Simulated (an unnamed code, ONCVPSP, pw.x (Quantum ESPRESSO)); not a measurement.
## Equation-of-state test of one ONCV potential (iron (Fe))

Fe, optimised norm-conserving Vanderbilt (ONCV), made with ONCVPSP 4.0.1.1 (patched build) (PBE, scalar-relativistic). Core [Ne], reference 3s2 3p6 3d6 4s1.75 (charge +0.25). Waves: 3s+4s: rc 1.45 bohr, ncon 4, nbas 9, qcut 9 1/bohr, 2 projectors; 3p: rc 1.20 bohr, ncon 4, nbas 9, qcut 12.2 1/bohr, 1 projector; 3d: rc 1.70 bohr, ncon 4, nbas 9, qcut 8.5 1/bohr, 3 projectors, debl 2.5 Ha. Local part: polynomial inside 0.85 bohr (lpopt 5, dvloc0 3 Ha). Core correction: Teter function, fcfact 4.75, rcfact 1.55.

Atomic tests: cutoffs needed: 34 Ha and 41 Ha (the cutoffs (Ha) at which the residual kinetic energy of the hardest occupied pseudo-wave falls to 1 and 0.1 mHa per electron); ghost test: no bound ghost flagged; no localised positive-energy state flagged; largest excitation error: +3.2 meV (all-electron minus pseudo) for 3s2 3p6 3d6 4s0, out of 4 test configurations.

Crystal test: bcc Fe in pw.x 7.5, no spin, 17³ k-points, Fermi–Dirac smearing 0.01 Ry, cutoffs 95/380 Ry. The reference is all-electron LAPW (unnamed code) with the same functional, mesh and smearing; V0 and B0 come from Birch–Murnaghan fits to the pressures at five volumes. Errors are pseudo minus all-electron; Δ is the rms difference of the E(V) curves that follow from these fits, minima aligned, over ±6 % about the mean V0. Mesh and smearing are coarse, so the numbers serve the comparison and aren't converged zero-temperature values; the lattice is a test structure that the element need not adopt. Spin polarisation and strong correlation are left out, which matters for this element.

```tsv
V (Å³/atom)	P all-electron (GPa)	P pseudo (GPa)
10.018	15.66	14.68
10.281	7.54	6.59
10.545	0.48	-0.44
10.809	-5.65	-6.54
11.072	-10.97	-11.83
```

All-electron: a0 = 2.765 Å (V0 = 10.56 Å³/atom), B0 = 260.5 GPa.

Pseudopotential: mean pressure error (GPa): -0.92; a0 (Å): 2.761; a0 error (%): -0.12; B0 error (%): +1.2; Δ (meV/atom): 2.1.

At the middle volume, how do free energy and pressure move when the wave cutoff is lowered (ecutrho kept at four times it)?

```
cutoff (Ry)  shift of F (meV/atom)  shift of P (GPa)
         43               +12960.2           -829.21
         57                +1359.7           -139.58
         76                  +42.8             -5.69
```

The run at the middle volume (165 k-points, 7 iterations) took about 32 s on one core of a shared host (Neoverse-V1, 32 threads, 247 GiB, load 28).
